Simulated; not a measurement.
The calculation used DFT PBE, scalar-relativistic, plane waves, PAW. Settings: cutoff 420 eV, Γ-centred meshes spaced at most about 0.3 Å⁻¹, and about 0.25 Å⁻¹ or finer for metals (2π included), Gaussian smearing. Spin is collinear in cells that carry moments; the others ran without spin or lost their moments.

All energies are static (0 K, no zero-point motion).

Question: Order these relaxed structures of ZnCd3O by energy, lowest first, with the energy over the lowest of them.
A.
(parallel moments up to 1.1 μB)
```
Zn Cd O
1.0
     5.05429    0.00000    0.00000
     0.00000    5.05429    0.00000
     0.00000    0.00000    5.05429
Zn Cd O
1 3 1
Cartesian
  2.5271 2.5271 2.5271
  0.0000 2.5271 2.5271
  2.5271 0.0000 2.5271
  2.5271 2.5271 0.0000
  0.0000 0.0000 0.0000
```

B.
(no moments)
```
Zn Cd O
1.0
     5.08270    0.00000    0.00000
     0.00000    5.14515    0.00000
     0.00000    0.00000    5.31335
Zn Cd O
1 3 1
Direct
  0.00000 0.00000 0.00000
  0.74638 0.50000 0.50000
  0.25362 0.50000 0.50000
  0.00000 0.50000 0.00000
  0.50000 0.00000 0.00000
```

Answer: B (0 meV/atom), A (39 meV/atom). Forms: B Pmmm; A antiperovskite type, Pm-3m. Counting Cd or Zn atoms around O (for each partner element, those within 1.25 times its shortest distance or 1.15 times the sum of covalent radii, where it is the nearest in units of that sum or under 1.3; the shortest distance is added where it is long for a bond): B has O 2 from 2.5 Å; A has O 12 from 3.6 Å. Both come from invented guesses. The lowest form computed isn't among them: it has space group P4mm (No. 99), 21.0 Å³/atom and lies 0.62 eV/atom below the best shown. Even the lowest of the cells shown lies +0.47 eV/atom against the elements.

The magnetic state reached may not be the lowest. Cells relaxed within their symmetry can be saddle points. Some candidate types were left out of the draw beforehand, so a known form may be missing.
